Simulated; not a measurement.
**In2PN (ordering on zincblende): the band gap by level of theory**

All numbers come from an electronic-structure code. All values are calculated for a non-magnetic cell, which may be hypothetical.

Structure: In2PN as one 8-atom ordering (P-4m2) on the zincblende lattice, at its r2SCAN minimum. It is tetragonal, P-4m2 (No. 115); a = 3.897 Å, c = 10.598 Å in the conventional setting, 20.12 Å³ an atom. N is surrounded by 4 In at 2.21–2.24 Å; In is surrounded by 4 N at 2.21 Å; In is surrounded by 2 N at 2.24 Å and 2 P at 2.51 Å; P is surrounded by 4 In at 2.50–2.51 Å; In is surrounded by 4 P at 2.50 Å.

```cif
data_structure
_symmetry_space_group_name_H-M 'P-4m2'
_symmetry_Int_Tables_number 115
_cell_length_a 3.8973
_cell_length_b 3.8973
_cell_length_c 10.5984
_cell_angle_alpha 90.000
_cell_angle_beta 90.000
_cell_angle_gamma 90.000
_cell_volume 160.98
loop_
_atom_site_label
_atom_site_type_symbol
_atom_site_symmetry_multiplicity
_atom_site_Wyckoff_symbol
_atom_site_fract_x
_atom_site_fract_y
_atom_site_fract_z
_atom_site_occupancy
N1 N 2 g 0.50000 0.00000 0.09827 1
In1 In 1 b 0.50000 0.50000 0.00000 1
In2 In 2 e 0.00000 0.00000 0.79757 1
P1 P 2 g 0.50000 0.00000 0.64839 1
In3 In 1 c 0.50000 0.50000 0.50000 1
```

Relaxed lattice by functional, symmetry kept:

| functional | k mesh | a (Å) | c (Å) | volume (Å³/atom) |
| --- | --- | --- | --- | --- |
| PBE | 6×6×2 | 3.923 | 10.773 | 20.72 |
| r2SCAN | 6×6×2 | 3.897 | 10.598 | 20.12 |

On this one geometry the levels give:

| level | k mesh | gap (eV) | kind | edges | least direct gap (eV) | rough cost |
| --- | --- | --- | --- | --- | --- | --- |
| PBE | 6×6×4 | none (overlap 0.01) | – | – | – | 70 core-seconds |
| PBE+SOC | 6×6×4 | 0.02 | direct | Γ–Z (0.20) | 0.02 | 5 core-minutes |
| r2SCAN | 6×6×4 | 0 | – | – | – | 60 core-seconds |
| HSE06 | 4×4×2 | 0.28 | direct | Γ | 0.28 | 6 core-minutes |

All runs use a smearing of 0.02 eV.
Wave cutoffs: 420 eV, 500 eV (r2SCAN).
Points off the special ones are mesh points or PBE's searched band edges, reused at the other levels.
Costs come from shared machines and give only the order; PBE's includes the band path. The runs had 4 threads of Arm Neoverse V1, with other jobs on the host.

The HSE06 gap is direct at Γ: 0.28 eV. The PBE+SOC gap is direct at Γ–Z (0.20 of the way from Γ): 0.02 eV. (This is within a few times the smearing of 0.02 eV, so the filling near the edges can be smeared.) With so small a gap spin-orbit coupling can invert the bands, which the size of the gap doesn't show: the edges may have crossed and parted again.

The levels disagree on the kind of gap: direct with PBE+SOC, HSE06; zero gap with r2SCAN; no gap with PBE.

Only the levels marked +SOC include spin-orbit coupling.

Gaps or overlaps of about a tenth of an eV are at the limit of these meshes: between the points read a gap can be smaller or closed.

The meshes of the hybrids are coarse, so their gaps aren't converged to the digits shown.
